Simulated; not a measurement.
## AcRuC2 in the CeNiC2-type structure

Level of theory: DFT, PBEsol, scalar-relativistic, no spin polarisation; plane waves to 600 eV with PAW datasets, Γ-centred 8×8×8 mesh, 0.05 eV Gaussian smearing. The datasets are the program's generated set soft_2.

```cif
data_structure
_symmetry_space_group_name_H-M 'Amm2'
_symmetry_Int_Tables_number 38
_cell_length_a 4.2375
_cell_length_b 4.7463
_cell_length_c 6.2837
_cell_angle_alpha 90.000
_cell_angle_beta 90.000
_cell_angle_gamma 90.000
_cell_volume 126.38
loop_
_atom_site_label
_atom_site_type_symbol
_atom_site_symmetry_multiplicity
_atom_site_Wyckoff_symbol
_atom_site_fract_x
_atom_site_fract_y
_atom_site_fract_z
_atom_site_occupancy
Ac1 Ac 2 a 0.00000 0.50000 0.50276 1
Ru1 Ru 2 b 0.50000 0.50000 0.88606 1
C1 C 4 e 0.50000 0.35363 0.20699 1
```

This is a trial structure made by placing the elements on a prototype's sites, so it needn't be the stable form.

Problem. Which orbitals carry the states at the Fermi level, and how many states are there?

Solution. Within 0.1 eV of it: Ru 4d 51 %, C 2p 22 %, Ac 6d 17 % (shares among the projected shells). The density of states at the Fermi level is about 1.6 states/eV per cell, averaged over 0.3 eV.

Density of states (tetrahedra, averaged over 0.3 eV; states/eV per cell of 4 atoms; energy in eV from the Fermi level; projections on Löwdin-orthogonalised atomic orbitals, summed over sites):

| E | total | Ru 4d | C 2p | Ac 6d | Ac 5f | Ac 7s |
| --- | --- | --- | --- | --- | --- | --- |
| -6.70 | 0.49 | 0.09 | 0.27 | 0.03 | 0.01 | 0.02 |
| -6.40 | 1.01 | 0.20 | 0.56 | 0.07 | 0.01 | 0.04 |
| -6.10 | 1.60 | 0.39 | 0.88 | 0.07 | 0.02 | 0.06 |
| -5.80 | 3.46 | 1.10 | 1.79 | 0.18 | 0.04 | 0.06 |
| -5.50 | 1.76 | 0.38 | 1.00 | 0.18 | 0.03 | 0.07 |
| -5.20 | 3.99 | 0.88 | 2.31 | 0.36 | 0.07 | 0.09 |
| -4.90 | 2.79 | 0.60 | 1.65 | 0.23 | 0.06 | 0.04 |
| -4.60 | 2.51 | 0.50 | 1.52 | 0.18 | 0.06 | 0.02 |
| -4.30 | 1.68 | 0.30 | 1.04 | 0.10 | 0.04 | 0.02 |
| -4.00 | 0.59 | 0.08 | 0.38 | 0.04 | 0.01 | 0.01 |
| -3.70 | 0.03 | 0.01 | 0.02 | 0.00 | 0.00 | 0.00 |
| -3.40 | 0.44 | 0.25 | 0.09 | 0.07 | 0.01 | 0.01 |
| -3.10 | 1.83 | 0.95 | 0.45 | 0.24 | 0.04 | 0.06 |
| -2.80 | 3.87 | 2.10 | 0.83 | 0.52 | 0.10 | 0.14 |
| -2.50 | 3.50 | 2.02 | 0.69 | 0.40 | 0.10 | 0.08 |
| -2.20 | 4.48 | 2.56 | 0.85 | 0.54 | 0.13 | 0.05 |
| -1.90 | 2.84 | 1.73 | 0.38 | 0.37 | 0.09 | 0.04 |
| -1.60 | 2.65 | 1.63 | 0.38 | 0.35 | 0.09 | 0.04 |
| -1.30 | 3.97 | 2.49 | 0.67 | 0.44 | 0.12 | 0.03 |
| -1.00 | 2.76 | 1.68 | 0.45 | 0.35 | 0.10 | 0.02 |
| -0.70 | 0.75 | 0.42 | 0.12 | 0.13 | 0.03 | 0.00 |
| -0.40 | 1.83 | 1.03 | 0.36 | 0.25 | 0.08 | 0.01 |
| -0.10 | 1.35 | 0.72 | 0.29 | 0.18 | 0.07 | 0.01 |
| 0.20 | 2.19 | 0.96 | 0.44 | 0.50 | 0.11 | 0.05 |
| 0.50 | 1.94 | 0.73 | 0.34 | 0.60 | 0.10 | 0.06 |
| 0.80 | 2.13 | 0.69 | 0.45 | 0.69 | 0.13 | 0.05 |
| 1.10 | 1.94 | 0.50 | 0.41 | 0.74 | 0.14 | 0.04 |
| 1.40 | 1.26 | 0.25 | 0.23 | 0.57 | 0.12 | 0.03 |
| 1.70 | 1.67 | 0.30 | 0.28 | 0.78 | 0.18 | 0.05 |
| 2.00 | 1.45 | 0.22 | 0.29 | 0.62 | 0.20 | 0.05 |
| 2.30 | 1.46 | 0.21 | 0.29 | 0.63 | 0.22 | 0.04 |
| 2.60 | 1.52 | 0.23 | 0.32 | 0.59 | 0.28 | 0.03 |
| 2.90 | 2.40 | 0.41 | 0.53 | 0.80 | 0.50 | 0.03 |
| 3.20 | 2.44 | 0.42 | 0.40 | 0.88 | 0.51 | 0.03 |

With 45 valence electrons in the calculation's cell and no magnetic order, the bands, two electrons each, can't all be full or empty: band theory demands a metal. (Only strong correlation, outside this picture, could make a Mott insulator of it.)

These numbers lack spin–orbit coupling. Spin polarisation wasn't tried.
